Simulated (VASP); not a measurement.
A run of VASP 6.6.1:

Contents of INCAR:

```
PREC = Accurate
ENCUT = 520
EDIFF = 1E-7
ISMEAR = -1
SIGMA = 0.02
LREAL = F
LASPH = T
NELM = 100
ALGO = Normal
ISIF = 2
LWAVE = F
LCHARG = F
GGA = PE
NBANDS = 15
```

KPOINTS

```
Automatic mesh
0
Gamma
  8 8 8
```

The input POSCAR:

```
LaN
1.0
    0.0000000000      2.8023844612      2.8023844612
    2.8912200486      0.0000000000      2.8023844612
    2.8912200486      2.8023844612      0.0000000000
La N
1 1
Direct
    0.0000000000      0.0000000000      0.0000000000
    0.2500000000      0.2500000000      0.2500000000
```

Potentials or basis: VASP PAW PBE potentials, release 64 (La, N).

Command:

```sh
$ cat potpaw_PBE.64/La/POTCAR potpaw_PBE.64/N/POTCAR > POTCAR
$ mpirun -np 1 vasp_std > vasp.out
```

Hardware: 1 thread of Intel(R) Xeon(R) 6975P-C (Granite Rapids) (shared host).

Task: Estimate the wall time of this run.

Result: Wall time 31 s on 1 thread of Intel(R) Xeon(R) 6975P-C (Granite Rapids) (shared host), peak memory 0.21 GiB. Counts: scf iterations 16, k points 59.
